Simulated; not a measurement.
An input:

```yaml
crystal:
  lattice:
    - [-2.7481595039, 2.7481595039, 1.5004950891]
    - [2.7481595039, -2.7481595039, 1.5004950891]
    - [2.7481595039, 2.7481595039, -1.5004950891]
  atoms:
    - { symbol: Cd, position: [0.0, 0.0, 0.0] }
    - { symbol: Cd, position: [0.75, 0.25, 0.5] }
hamiltonian:
  xc: pbe
  pseudopotentials:
    kind: paw
    paw:
      Cd: "pseudopotentials/Cd.paw"
basis:
  ecutwfc: 420
  fft_grid_basis: typed
kpoints:
  mp_grid: { grid: [12, 12, 8], shift: [0, 0, 0] }
magnetization:
  spin_polarized: false
scf:
  occupations: { method: fermi_dirac, width: 0.1 }
relax:
  max_steps: 60
  f_tol: 0.01
  cell: {}
```

Output

```
Warning: crystal.symmetry: narrowed to the stabiliser of the k-point mesh — unitary ops 16 → 4; excluded 12 operations that carry a point of the 12×12×8 mesh (shift [0, 0, 0]) off the mesh (the run samples exactly the mesh kpoints.mp_grid names, as under crystal.symmetry.detect: false, and its converged state has the mesh's symmetry, not the crystal's; ε∞, the Born charges and the force constants of a linear response (`dielectric:` by the response, `phonons.method: dfpt`) are averaged over those of the crystal's operations that the state keeps within a tolerance, where `mesh_tensors`, `unaveraged_element` or `gamma_mean_max_change_ev_ang2` stands beside them; a row that `dielectric.field_direction` solves alone is averaged likewise, with nothing beside; a Γ-centred mesh of equal divisions is mapped onto itself by every operation and keeps the whole group, as does a half-shifted one under kpoints.further_shifts: images)
Engine: dft, x86_64-unknown-linux-gnu
Pseudopotentials: kind: paw
Pseudopotential: Cd, paw, valence charge 20, recommended cutoff 420 eV (normal) 
Functional definition: PBE
  parameter kappa = 0.804
  parameter beta = 0.06672455060314922
  exchange = pbe_x(kappa = kappa, mu = beta*pi^2/3)
  correlation = pbe_c(beta = beta)
Crystal: 2 atoms, lattice volume = 45.329 Å³
Basis set: ecut = 420 eV, 869 PW (Γ), exchange–correlation on 60×60×60 points (8 copies of the dense FFT grid, shifted against one another)
Bands: 24, of which v1, the nominal top of the filled ones, is band 20 counted from 1 (19 counted from 0)
Symmetry: 4 space group operations
k-points: 320 of 1152
Non-local potential: Cd, projectors of the file, l = 0: 3, l = 1: 2, l = 2: 2, l = 3: 1
PAW form: soft (Blöchl's): semilocal exchange-correlation on the pseudo side does not see the compensation charge
PAW one-centre angular grid: Cd, 590 points (default); XC on 64 Gauss nodes
Initial density: superposition of atomic densities (neutral atoms: chi_scale 0, normalization atom), corrected by the library's trained network
Initial wavefunctions: pseudopotential atomic-orbital guess
Functional: x = pbe(κ = 0.804, μ = 0.2195149727645171), c = pbe(β = 0.06672455060314922)
SCF iter   1: F=—  HF=-16508.597788 eV  |F-HF|=—  |Δ(HF+E_count)|=         —  Δρ=1.14e-3  dr2=7.10e-4  ethr=1.77e-3  ⟨swp⟩=5.8  Hψ=29761  notcnv=0
SCF iter   2: F=—  HF=-16508.598299 eV  |F-HF|=—  |Δ(HF+E_count)|=   5.12e-4  Δρ=7.74e-4  dr2=3.39e-4  ethr=1.77e-6  ⟨swp⟩=2.1  Hψ=13778  notcnv=0
SCF iter   3: F=—  HF=-16508.598266 eV  |F-HF|=—  |Δ(HF+E_count)|=   3.34e-5  Δρ=1.50e-4  dr2=1.09e-5  ethr=8.47e-7  ⟨swp⟩=2.1  Hψ=11208  notcnv=0
SCF iter   4: F=—  HF=-16508.598282 eV  |F-HF|=—  |Δ(HF+E_count)|=   1.55e-5  Δρ=4.97e-5  dr2=7.92e-7  ethr=2.73e-8  ⟨swp⟩=2.5  Hψ=11582  notcnv=0
iter 5 did not close the SCF: its close was put off for the readings that it lacked (scf_convergence_deferred on its scf_iter line)
SCF iter   5: F=-16508.598282 eV  HF=-16508.598282 eV  |F-HF|=4.66e-9  |Δ(HF+E_count)|=   4.49e-7  Δρ=1.34e-5  dr2=5.44e-8  ethr=1.98e-9  ⟨swp⟩=2.0  Hψ=11540  notcnv=0
SCF iter   6: F=-16508.598282 eV  HF=-16508.598282 eV  |F-HF|=2.58e-10  |Δ(HF+E_count)|=   2.25e-8  Δρ=2.72e-6  dr2=2.92e-9  ethr=1.36e-10  ⟨swp⟩=2.0  Hψ=25861  notcnv=0
SCF 1 converged in 6 iterations: F = -16508.598282 eV  dr2 = 2.92e-9
relax step   1: F+E_penalty+E_count = -16508.59828203 eV  Δ(F+E_penalty+E_count) = +0.000e0 eV  max|allowed force component| = 4.566e-4 eV/Å  Δτ_max = 0.0000 Å  P = +6.370 GPa  Ω = 45.329 Å³  (6 SCF iters, dr2 threshold 1.00e-7 eV, accepted)
...
SCF iter   4: F=-16508.917185 eV  HF=-16508.917185 eV  |F-HF|=9.56e-9  |Δ(HF+E_count)|=   2.34e-7  Δρ=9.79e-6  dr2=3.49e-8  ethr=1.63e-10  ⟨swp⟩=2.8  Hψ=27821  notcnv=0
SCF 37 converged in 4 iterations: F = -16508.917185 eV  dr2 = 3.49e-8
relax step  37: F+E_penalty+E_count = -16508.91718540 eV  Δ(F+E_penalty+E_count) = -9.113e-5 eV  max|allowed force component| = 7.325e-5 eV/Å  Δτ_max = 0.0023 Å  P = +0.012 GPa  Ω = 46.580 Å³  energy of the carried Pulay correction = -4.819e-5 eV  (4 SCF iters, dr2 threshold 6.53e-8 eV, accepted)
iter 1 solved again at ethr=2.29e-9 eV; its pass at ethr=3.10e-3 eV (dr2=9.14e-7 eV) is discarded
SCF iter   1: F=—  HF=-16508.917230 eV  |F-HF|=—  |Δ(HF+E_count)|=         —  Δρ=2.53e-5  dr2=6.75e-8  ethr=2.29e-9  ⟨swp⟩=3.7  Hψ=50370  notcnv=0
SCF iter   2: F=—  HF=-16508.917230 eV  |F-HF|=—  |Δ(HF+E_count)|=   2.04e-7  Δρ=1.36e-5  dr2=2.24e-8  ethr=1.69e-10  ⟨swp⟩=1.6  Hψ=9850  notcnv=0
SCF iter   3: F=—  HF=-16508.917230 eV  |F-HF|=—  |Δ(HF+E_count)|=   3.20e-8  Δρ=1.51e-6  dr2=1.21e-9  ethr=5.61e-11  ⟨swp⟩=2.0  Hψ=11303  notcnv=0
SCF iter   4: F=—  HF=-16508.917230 eV  |F-HF|=—  |Δ(HF+E_count)|=  2.91e-11  Δρ=6.22e-7  dr2=1.76e-10  ethr=3.04e-12  ⟨swp⟩=2.9  Hψ=11723  notcnv=0
SCF iter   5: F=-16508.917230 eV  HF=-16508.917230 eV  |F-HF|=0.00e0  |Δ(HF+E_count)|=  7.28e-12  Δρ=1.34e-7  dr2=6.57e-12  ethr=1.00e-12  ⟨swp⟩=3.9  Hψ=33570  notcnv=0
SCF 38 converged in 5 iterations: F = -16508.917230 eV  dr2 = 6.57e-12
relax step  38: F+E_penalty+E_count = -16508.91722969 eV  Δ(F+E_penalty+E_count) = -4.429e-5 eV  max|allowed force component| = 6.156e-5 eV/Å  Δτ_max = 0.0000 Å  P = +0.011 GPa  Ω = 46.580 Å³  stress off target by 2.24e-2 GPa  SCF on the basis re-selected at this cell (its energy is not comparable with the rows above)  (5 SCF iters)
basis re-selected at this cell: Δ(F+E_penalty+E_count) = -4.429e-5 eV, ΔP = -0.001 GPa vs the last step (what re-selecting the basis moved, of the pressure what is left beyond the Pulay correction that the steps carried, after the strain that the cell walked since its last selection, with what the two solves' SCF thresholds leave and, on support functions, any second-order correction that the steps lacked; it is no measure of the basis error at this ecutwfc). This SCF's stress stands 2.24e-2 GPa from its target on what of the cell is left free (relax.cell.stress_tol is 5.00e-2 GPa) and its largest allowed force component is 6.16e-5 eV/Å (relax.f_tol is 1.00e-2 eV/Å): within both
SCF converged after 5 iterations
Free energy (F): -16508.917230 eV
Harris-Foulkes:  -16508.917230 eV  (|F-HF|=0.00e0)
Internal energy: -16508.897897 eV  (E = F + TS)
E sigma→0 (E₀):  -16508.907563 eV
Entropy (-TS):   -0.019333 eV (-9.666 meV/atom)
Fermi energy:    13.227901 eV
--- Per-component energies (eV) ---
  E_band       = -838.575020
  E_kinetic    = 1009.187501
  E_local      = -6143.695380  (includes V_loc(G=0)·N_el)
  E_nonlocal   = 64.054197
  E_hartree    = 2876.298444
  E_xc         = -353.955009
  E_vxc        = -443.918286  (∫ρ·V_xc dr)
  E_paw        = -8164.175582  (= ΣΔE_a)
  E_vpaw       = -1076.799967  (= ΣTr[D̂ρ^β])
  E_aug_tail   = 0.000026  (compensation charges beyond the density's cutoff)
  E_ewald      = -5796.612093
  E_smearing   = -0.019333  (= −TS)
  E_closure    = 0.000000  (closes the sum)
  Σ components = -16508.917230   (vs F -16508.917230, Δ=0.00e0)
--- Forces (eV/Å), atoms counted from 1 ---
  atom   1  Cd    -0.00006156     0.00006156     0.00000000
  atom   2  Cd     0.00006156    -0.00006156     0.00000000
  max |Σ_I F_I| component: 0.00e0 eV/Å
--- Stress (GPa, compression-positive) ---
        0.006780       0.014893      -0.000846
        0.014893       0.006780      -0.000846
       -0.000846      -0.000846       0.020607
  P = ⅓ Tr σ = 0.0114 GPa (0.114 kbar)
--- Relaxed structure (34 steps of the walk, 31 accepted, 4 SCFs on fresh bases) ---
  F+E_penalty+E_count = -16508.91722969 eV   max|allowed force component| = 6.156e-5 eV/Å   (the final SCF, on the basis selected at the relaxed cell)
  cell:  # Å, volume = 46.5802 Å³
    - [-2.1849206583689, 1.8524714879205506, 1.459032305008813]
    - [1.8524714879205506, -2.1849206583689, 1.459032305008813]
    - [4.189306861040551, 4.189306861040552, -2.0679135695781596]
  atoms:
    - { symbol: Cd, position: [-0.1251992543702189, 0.12519925437021887, -1.3877787807814457e-17] }
    - { symbol: Cd, position: [0.8751992543702192, 0.1248007456297812, 0.5000000000000002] }
```

Command:

```sh
dft run input.yaml --threads 1 --pin off --max-ram 3584MiB --backend cpu --events-out ev --progress --plain --runs-dir out
```

On 1 thread of Intel(R) Xeon(R) Platinum 8259CL CPU @ 2.50GHz (Skylake/Cascade Lake) (shared host) this took about 640 s of wall time and 640 s of CPU time.
